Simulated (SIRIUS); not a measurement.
# AgAu (P4/mmm) in SIRIUS: settings compared, part 3 of 3

SIRIUS 7.12.0. The steps go on from the part before.

## (5) Single point, APBE

sirius.json reads:

```json
{
  "control": {
    "processing_unit": "cpu",
    "verbosity": 2,
    "num_bands_to_print": 28,
    "print_forces": true,
    "print_stress": true
  },
  "parameters": {
    "electronic_structure_method": "pseudopotential",
    "xc_functionals": ["XC_GGA_X_APBE", "XC_GGA_C_APBE"],
    "gk_cutoff": 9.1,
    "pw_cutoff": 18.2,
    "ngridk": [5, 5, 3],
    "shiftk": [0, 0, 0],
    "smearing": "fermi_dirac",
    "smearing_width": 0.0018374661,
    "num_bands": 28,
    "num_mag_dims": 0,
    "num_dft_iter": 100,
    "energy_tol": 1e-08,
    "density_tol": 1e-06
  },
  "iterative_solver": {
    "type": "davidson",
    "min_tolerance": 1e-10
  },
  "mixer": {
    "type": "anderson",
    "beta": 0.7,
    "max_history": 8
  },
  "settings": {
    "tol_ne": 1e-10,
    "pseudo_grid_cutoff": 6.5
  },
  "unit_cell": {
    "lattice_vectors": [
      [1.0, 0.0, 0.0],
      [0.0, 1.0, 0.0],
      [0.0, 0.0, 1.40489325188]
    ],
    "lattice_vectors_scale": 5.7776114636,
    "atom_coordinate_units": "lattice",
    "atom_types": ["Ag", "Au"],
    "atom_files": {
      "Ag": "Ag.json",
      "Au": "Au.json"
    },
    "atoms": {
      "Ag": [
        [0.0, 0.0, 0.0]
      ],
      "Au": [
        [0.5, 0.5, 0.5]
      ]
    }
  }
}
```

Potentials or basis: PseudoDojo 0.4.1 PBE standard (scalar relativistic).

Command:

```console
$ upf_to_json Ag.upf
$ upf_to_json Au.upf
$ OMP_NUM_THREADS=1 sirius.scf --input=sirius.json --output=out.json --task=0
```

Standard output:

```text
[info] SIRIUS version : 7.12.0
[info] number of MPI ranks           : 1
[info] MPI grid                      : 1 1
[info] maximum number of OMP threads : 1
[fft] FFT context for density and potential
[fft] =====================================
[fft]   comm size                             : 1
[fft]   plane wave cutoff                     : 18.2
[fft]   grid size                             : 36 36 50   total : 64800
[fft]   grid limits                           : -17 18   -17 18   -24 25
[fft]   number of G-vectors within the cutoff : 13790
[fft]   local number of G-vectors             : 13790
[fft]   number of G-shells                    : 2057
[fft] FFT context for coarse grid
[fft] =====================================
[fft]   comm size                             : 1
[fft]   plane wave cutoff                     : 18.2
[fft]   grid size                             : 36 36 50   total : 64800
[fft]   grid limits                           : -17 18   -17 18   -24 25
[fft]   number of G-vectors within the cutoff : 13790
[fft]   local number of G-vectors             : 13790
[fft]   number of G-shells                    : 2057
[unit cell] lattice vectors
[unit cell]   a1 :       5.7776114636      0.0000000000      0.0000000000
[unit cell]   a2 :       0.0000000000      5.7776114636      0.0000000000
[unit cell]   a3 :       0.0000000000      0.0000000000      8.1169273572
[unit cell] reciprocal lattice vectors
[unit cell]   b1 :       1.0875056841      0.0000000000      0.0000000000
[... 358 lines left out ...]
[find] one-electron contribution      :    -119.48287179 (Ha),    -238.96574357 (Ry)
[find] hartree contribution           :      68.44779040
[find] xc contribution                :     -49.29779230
[find] ewald contribution             :    -203.01451501
[find] PAW contribution               :       0.00000000
[find] smearing (-TS)                 :      -0.00025311
[find] SCF correction                 :      -0.00000419
[find] Total energy                   :    -303.34739289 (Ha),    -606.69478577 (Ry)
[find] Free energy (E-TS)             :    -303.34764599 (Ha),    -606.69529199 (Ry)
[find] band gap (eV)                  :       0.00000000
[find] Efermi                         :       0.54441458
[ground_state] === stress tensor components [kbar] ===
[ground_state] === stress_kin ===
[ground_state] -69170.130498    0.000000    0.000000
[ground_state]     0.000000-69170.130498    0.000000
[ground_state]     0.000000    0.000000-69135.727869
[ground_state] === stress_har ===
[ground_state] -24767.185950    0.000000    0.000000
[ground_state]     0.000000-24767.185950    0.000000
[ground_state]     0.000000    0.000000-24789.566357
[ground_state] === stress_ewald ===
[ground_state] 73502.100844    0.000000   -0.000000
[ground_state]     0.00000073502.100844    0.000000
[ground_state]    -0.000000    0.00000073438.827812
[ground_state] === stress_vloc ===
[ground_state] 14259.573794    0.000000   -0.000000
[ground_state]     0.00000014259.573794    0.000000
[ground_state]    -0.000000    0.00000014316.732055
[ground_state] === stress_xc ===
[ground_state] -11622.047941    0.000000   -0.000000
[ground_state]     0.000000-11622.047941   -0.000000
[ground_state]    -0.000000   -0.000000-11621.591589
[ground_state] === stress_core ===
[ground_state] 24809.806291    0.000000   -0.000000
[ground_state]     0.00000024809.806291    0.000000
[ground_state]    -0.000000    0.00000024808.756572
[ground_state] === stress_nonloc ===
[ground_state] -6933.428747    0.000000    0.000000
[ground_state]     0.000000-6933.428747    0.000000
[ground_state]     0.000000    0.000000-6943.710818
[ground_state] === stress_us_nl ===
[ground_state] -6933.428747    0.000000    0.000000
[ground_state]     0.000000-6933.428747    0.000000
[ground_state]     0.000000    0.000000-6943.710818
[ground_state] === stress_total ===
[ground_state]    78.687794    0.000000   -0.000000
[ground_state]     0.000000   78.687794    0.000000
[ground_state]    -0.000000    0.000000   73.719807
[ground_state] ==== total Forces in Ha/bohr =====
[ground_state] atom:    0, force:       0.0000000      0.0000000      0.0000000
[... 14 lines left out ...]
[ground_state] atom:    0, force:       0.0000000      0.0000000      0.0000000
[ground_state] atom:    1, force:       0.0000000      0.0000000      0.0000000
[~DFT_ground_state] local op. applied: 8471
[~DFT_ground_state] evp. work count: 1229.34
[~DFT_ground_state] number of iterative solver steps: 285
```

Run time: 47 s. Hardware: 1 thread of AMD EPYC, shared host; peak memory 0.21 GiB.

Results:

| Quantity | Value |
| --- | --- |
| Free energy | -8254.5100 eV |
| Pressure | -7.7 GPa |
| Band gap on the k mesh | none (metal or under the smearing width) |

Caveat: the k mesh is coarse (spacing up to 0.49 Å⁻¹), so the values aren't converged; the potentials were made for another functional, which shifts forces and pressure.

## (6) Single point, PBEint

Changes to sirius.json since step 5:

```diff
@@ -10,3 +10,3 @@
     "electronic_structure_method": "pseudopotential",
-    "xc_functionals": ["XC_GGA_X_APBE", "XC_GGA_C_APBE"],
+    "xc_functionals": ["XC_GGA_X_PBEINT", "XC_GGA_C_PBEINT"],
     "gk_cutoff": 9.1,
@@ -38,7 +38,6 @@
     "lattice_vectors": [
-      [1.0, 0.0, 0.0],
-      [0.0, 1.0, 0.0],
-      [0.0, 0.0, 1.40489325188]
+      [5.777611463621, 0.0, 0.0],
+      [0.0, 5.777611463621, 0.0],
+      [0.0, 0.0, 8.116927357228]
     ],
-    "lattice_vectors_scale": 5.7776114636,
     "atom_coordinate_units": "lattice",
```

Potentials or basis: PseudoDojo 0.4.1 PBE standard (scalar relativistic).

Command:

```console
$ upf_to_json Ag.upf
$ upf_to_json Au.upf
$ OMP_NUM_THREADS=1 sirius.scf --input=sirius.json --output=out.json --task=0
```

Run time: 46 s. Hardware: 1 thread of AMD EPYC, shared host; peak memory 0.21 GiB.

Results (log left out):

* Free energy: -8239.7667 eV
* Pressure: -14.2 GPa
* Band gap on the k mesh: none (metal or under the smearing width)

Stress tensor (GPa, compression positive):
```
-14.31   0.00   0.00
  0.00 -14.31   0.00
  0.00   0.00 -13.99
```

Caveat: the k mesh is coarse (spacing up to 0.49 Å⁻¹), so the values aren't converged; the potentials were made for another functional, which shifts forces and pressure.

## (7) The runs side by side

| level | libxc names | gap on the mesh (eV) | pressure (GPa) |
| --- | --- | --- | --- |
| PW91 | ["XC_GGA_X_PW91", "XC_GGA_C_PW91"] | none | -9.9 |
| AM05 | ["XC_GGA_X_AM05", "XC_GGA_C_AM05"] | none | -15.3 |
| N12 | ["XC_GGA_X_N12", "XC_GGA_C_N12"] | none | -12.5 |
| APBE | ["XC_GGA_X_APBE", "XC_GGA_C_APBE"] | none | -7.7 |
| PBEint | ["XC_GGA_X_PBEINT", "XC_GGA_C_PBEINT"] | none | -14.2 |

Alike in all rows: task single point; potentials or basis PseudoDojo 0.4.1 PBE standard (scalar relativistic); no spin polarisation; cell as given; k mesh 5 × 5 × 3; cutoff (eV) 1127; smearing fermi-dirac 0.05 eV; the mesh is coarse, so values aren't converged.

Caveats: all runs use coarse meshes; the potentials were made for another functional, which shifts forces and pressure.

Total energies depend on the potentials used, so only differences within one code and one set of settings carry meaning.
